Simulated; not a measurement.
# InP: levels at named points, part 2 of 2

The task, for InP: read the levels at named points of the zone under several functionals.

DFT PBEsol, scalar-relativistic, plane waves, PAW. Earlier steps stand in the parts before. Steps at another level of theory say so in their titles or inputs.

### Step 5. Levels with PBEsol, spin-orbit coupling

File input.yaml:

```yaml
crystal:
  lattice:
    - [0.0, 2.9390910333, 2.9390910333]
    - [2.9390910333, 0.0, 2.9390910333]
    - [2.9390910333, 2.9390910333, 0.0]
  atoms:
    - { symbol: In, position: [0.0, 0.0, 0.0] }
    - { symbol: P, position: [0.25, 0.25, 0.25] }
basis:
  ecutwfc: 420
kpoints:
  mp_grid: { grid: [10, 10, 10] }
  band_path:
    path:
      - [0.0, 0.0, 0.0]
      - [-0.5, -0.5, 0.0]
      - [-0.375, -0.375, 0.25]
      - [-0.375, 0.0, 0.375]
      - [0.0, 0.0, 0.5]
      - [-0.5, -0.25, 0.25]
    npoints: 1
hamiltonian:
  xc: pbesol
scf:
  occupations: { method: gaussian, width: 0.02 }
  n_extra_bands: 8
output:
  eigenvalues: true
magnetization:
  noncollinear: true
  spin_orbit: true
```

Launch:

```
$ dft run input.yaml --threads 1 --pin off --max-ram 2560MiB --backend cpu --events-out ev --progress --plain --runs-dir out
```

Log:

```text
Warning: RAYON_NUM_THREADS=1 ignored (pool sized by the plan → 1); use --threads N
scf.n_extra_bands = 8 over 18 filled bands (N_el = 18.0): the run solves 26 bands
Engine: dft, x86_64-unknown-linux-gnu
Pseudopotentials: kind: paw_fr
Pseudopotential: In, paw_fr, valence charge 13, recommended cutoff 420 eV (normal), In.paw#standard-fr
Pseudopotential: P, paw_fr, valence charge 5, recommended cutoff 420 eV (normal), P.paw#standard-fr
Functional definition: PBEsol
  exchange = pbesol_x
  correlation = pbesol_c
non-collinear run that drives no moment, with spin-orbit: no starting moment large enough to seed its density (crystal.atoms[].spin), no starting occupations that ask for one, no magnetisation constraint and no magnetic field, so the semilocal B_xc is pinned to zero
Crystal: 2 atoms, lattice volume = 50.777 Å³
Basis set: ecut = 420 eV, 965 PW (Γ)
Bands: 26, of which v1, the nominal top of the filled ones, is band 18 counted from 1 (17 counted from 0)
Symmetry: 24 space group operations + 24 with time reversal
Magnetic group: BNS 216.75 (UNI 1577), of the structure as read, at distance tolerance 3.7e-5 Å
k-points: 47 of 1000 (time reversal used)
Projection manifold: j_resolved (fully-relativistic pseudo-atomic orbitals)
Non-local potential: In, projectors of the file, l = 0: 2, l = 1: 4, l = 2: 4, l = 3: 4
Non-local potential: P, projectors of the file, l = 0: 2, l = 1: 4, l = 2: 4
PAW form: soft (Blöchl's): semilocal exchange-correlation on the pseudo side does not see the compensation charge
PAW frozen core: In, regenerated for the run's functional, and the local potential with it (the file was generated under x = pbe(κ = 0.804, μ = 0.2195149727645171), c = pbe(β = 0.06672455060314922))
PAW frozen core: P, regenerated for the run's functional, and the local potential with it (the file was generated under x = pbe(κ = 0.804, μ = 0.2195149727645171), c = pbe(β = 0.06672455060314922))
PAW one-centre angular grid: In, 590 points (default); XC on 64 Gauss nodes
PAW one-centre angular grid: P, 110 points (default); XC on 64 Gauss nodes
Initial density: superposition of atomic densities (chi_scale 0.1, normalization cell, long waves kept (reshape's long-wave potential 0.00 eV rms))
Initial wavefunctions: pseudopotential atomic-orbital guess
Functional: x = pbesol(κ = 0.804, μ = 0.12345679012345678), c = pbesol(β = 0.046)
SCF iter   1: F=—  HF=-6267.965035 eV  |F-HF|=—  |Δ(HF+E_count)|=         —  Δρ=3.26e-2  dr2=7.42e-1  dr2_m=0.00e0 (ungated)  ethr=3.10e-3  |M|=0.00e0 ∫|m|=0.00e0 μB  |m|>n=0.0e0 m-floor=0.0e0 τ_xc=0.0e0  β_m=0.30  ⟨swp⟩=8.9  Hψ=7929  notcnv=0
preconditioner: auto → none  [insulator: Δε(μ)=0.835 eV  Ē_g=14.353 eV  σ=0.020 eV  W_gap=1.00  n_scr=14 (ndim 8)  ℏωp=22.1 eV  f_vac=0.000  D(μ)=0.00/eV (n_scr^D=0)  ε∞_Penn≈3.4]
SCF iter   2: F=—  HF=-6267.781235 eV  |F-HF|=—  |Δ(HF+E_count)|=   1.84e-1  Δρ=1.98e-2  dr2=1.66e-1  dr2_m=0.00e0 (ungated)  ethr=3.10e-3  |M|=0.00e0 ∫|m|=0.00e0 μB  |m|>n=0.0e0 m-floor=0.0e0 τ_xc=0.0e0  β_m=0.42  ⟨swp⟩=2.3  Hψ=1978  notcnv=0  defer=160
SCF iter   3: F=—  HF=-6267.750411 eV  |F-HF|=—  |Δ(HF+E_count)|=   3.08e-2  Δρ=7.34e-3  dr2=1.67e-2  dr2_m=0.00e0 (ungated)  ethr=9.23e-4  |M|=0.00e0 ∫|m|=0.00e0 μB  |m|>n=0.0e0 m-floor=0.0e0 τ_xc=0.0e0  β_m=0.55  ⟨swp⟩=2.3  Hψ=1519  notcnv=0  defer=160
SCF iter   4: F=—  HF=-6267.749025 eV  |F-HF|=—  |Δ(HF+E_count)|=   1.39e-3  Δρ=6.06e-4  dr2=8.28e-5  dr2_m=0.00e0 (ungated)  ethr=9.29e-5  |M|=0.00e0 ∫|m|=0.00e0 μB  |m|>n=0.0e0 m-floor=0.0e0 τ_xc=0.0e0  β_m=0.58  ⟨swp⟩=2.4  Hψ=1508  notcnv=0  defer=160
SCF iter   5: F=—  HF=-6267.749061 eV  |F-HF|=—  |Δ(HF+E_count)|=   3.58e-5  Δρ=1.83e-4  dr2=8.63e-6  dr2_m=0.00e0 (ungated)  ethr=4.60e-7  |M|=0.00e0 ∫|m|=0.00e0 μB  |m|>n=0.0e0 m-floor=0.0e0 τ_xc=0.0e0  β_m=0.69  ⟨swp⟩=2.7  Hψ=2191  notcnv=0  defer=160
SCF iter   6: F=—  HF=-6267.749063 eV  |F-HF|=—  |Δ(HF+E_count)|=   1.73e-6  Δρ=1.39e-5  dr2=1.56e-7  dr2_m=0.00e0 (ungated)  ethr=4.80e-8  |M|=0.00e0 ∫|m|=0.00e0 μB  |m|>n=0.0e0 m-floor=0.0e0 τ_xc=0.0e0  β_m=0.77  ⟨swp⟩=2.0  Hψ=1412  notcnv=0  defer=160
SCF iter   7: F=-6267.749063 eV  HF=-6267.749063 eV  |F-HF|=1.87e-9  |Δ(HF+E_count)|=   2.59e-8  Δρ=1.99e-6  dr2=1.62e-9  dr2_m=0.00e0 (ungated)  ethr=5.56e-10  |M|=0.00e0 ∫|m|=0.00e0 μB  |m|>n=0.0e0 m-floor=0.0e0 τ_xc=0.0e0  ⟨swp⟩=9.9  Hψ=4725  notcnv=0
SCF 1 converged in 7 iterations: F = -6267.749063 eV  dr2 = 1.62e-9
NSCF: frozen V_eff on 6 k-points
SCF converged after 7 iterations
Magnetization: |M| = 0.0000 μB,  M = (+0.0000, +0.0000, +0.0000) μB
Absolute magnetization: 0.0000 μB (∫|m|)
  site 0: m = (+0.0000, +0.0000, +0.0000) μB, |m| = 0.0000 μB  (R = 1.05 Å)
  site 1: m = (+0.0000, +0.0000, +0.0000) μB, |m| = 0.0000 μB  (R = 1.05 Å)
Free energy (F): -6267.749063 eV
Harris-Foulkes:  -6267.749063 eV  (|F-HF|=1.87e-9)
Internal energy: -6267.749063 eV  (E = F + TS)
E sigma→0 (E₀):  -6267.749063 eV
Fermi energy:    7.081874 eV
--- Per-component energies (eV) ---
  E_band       = -55.465105
  E_kinetic    = 313.409528
  E_local      = -1404.063966  (includes V_loc(G=0)·N_el)
  E_nonlocal   = 402.806055
  E_hartree    = 552.172738
  E_xc         = -274.113259
  E_vxc        = -160.104629  (∫ρ·V_xc dr)
  E_paw        = -4641.105268  (= ΣΔE_a)
  E_vpaw       = -311.857722  (= ΣTr[D̂ρ^β])
  E_aug_tail   = 0.000029  (compensation charges beyond the density's cutoff)
  E_ewald      = -1217.140127
  E_core_change = 0.285208  (= ΣΔE_core)
  E_smearing   = -0.000000  (= −TS)
  E_closure    = -0.000000  (closes the sum)
  Σ components = -6267.749063   (vs F -6267.749063, Δ=0.00e0)
--- Band table (eV; the first three rows and the last of 47) ---
  k-point 0: bands = ["-7.8014", "-7.8014", "-7.8014", "-7.8014", "-7.0173", "-7.0173", "-6.9146", "-6.9146", "-6.9146", "-6.9146", "-4.7044", "-4.7044", "6.7100", "6.7100", "6.8110", "6.8110", "6.8110", "6.8110", "7.3523", "7.3523", "10.4809", "10.4809", "10.9380", "10.9380", "10.9380", "10.9380"]
  k-point 1: bands = ["-7.8031", "-7.8029", "-7.8029", "-7.7973", "-7.0187", "-7.0187", "-6.9197", "-6.9197", "-6.9143", "-6.9071", "-4.5897", "-4.5897", "5.5826", "5.5826", "6.6152", "6.6152", "6.6855", "6.6949", "8.1722", "8.1722", "10.6509", "10.6509", "11.0165", "11.0165", "11.1204", "11.1222"]
  k-point 2: bands = ["-7.8076", "-7.8076", "-7.8020", "-7.7927", "-7.0216", "-7.0216", "-6.9318", "-6.9318", "-6.9061", "-6.8944", "-4.2602", "-4.2602", "4.0547", "4.0547", "6.3239", "6.3239", "6.4084", "6.4222", "8.4997", "8.4997", "11.1614", "11.1614", "11.4801", "11.4860", "11.5022", "11.5022"]
  k-point 46: bands = ["-7.8862", "-7.8186", "-7.7614", "-7.7487", "-7.1180", "-6.9690", "-6.9278", "-6.9117", "-6.8890", "-6.8755", "-2.2602", "-2.2578", "1.1396", "1.1503", "3.7812", "3.8710", "3.9222", "3.9664", "10.4405", "10.4900", "10.7263", "10.7453", "12.7057", "12.8904", "13.2344", "13.2638"]
```

Wall time 7.7 s (1 thread of Intel Xeon 6975P-C (Granite Rapids), shared host); peak memory 0.48 GiB.

Levels at named points, in eV from the top of the last band filled by count:

```
point  band 16  band 17  band 18  band 19  band 20  band 21
    Γ     0.00     0.00     0.00     0.54     0.54     3.67
    X    -2.41    -2.31    -2.31     1.62     1.62     2.14
    U    -3.31    -1.98    -1.97     2.22     2.23     4.26
    K    -3.31    -1.98    -1.97     2.22     2.23     4.26
    L    -1.06    -0.95    -0.95     1.35     1.35     4.61
    W    -3.00    -2.94    -2.89     4.16     4.16     4.26
```

### Step 6. All levels side by side

```
                      level    k mesh  gap (eV)  least direct gap (eV)  top at  bottom at  CPU time (s)
                     PBEsol  10×10×10      0.57                   0.57       Γ          Γ           2.2
                     r2SCAN  10×10×10      1.11                   1.11       Γ          Γ           4.8
PBEsol, spin-orbit coupling  10×10×10      0.54                   0.54       Γ          Γ           7.7
```

Gaps are by band count over the mesh and the named points; a gap of 0 means that the bands overlap or touch.

### Step 7. What came out

This closing draws on all 2 parts.

| quantity | value |
| --- | --- |
| gap, PBEsol | 0.57 eV, direct |
| gap, r2SCAN | 1.11 eV, direct |
| gap, PBEsol, spin-orbit coupling | 0.54 eV, direct |

In words: The gap runs from 0.54 eV (PBEsol, spin-orbit coupling) to 1.11 eV (r2SCAN). PBEsol, spin-orbit coupling took about 3.6 times the CPU time of PBEsol, on unlike meshes where the table says so. Measured gap of InP: 1.4236 eV (direct; 1.6 K; a printed reference work, data compilation). This calculation gives 1.11 eV (-0.31 eV). That is r2SCAN, the nearest rung, at the geometry relaxed with PBEsol, without temperature or excitons.

These are semilocal Kohn-Sham gaps, which aren't the measured quantity. Such gaps usually fall short of the measured ones.
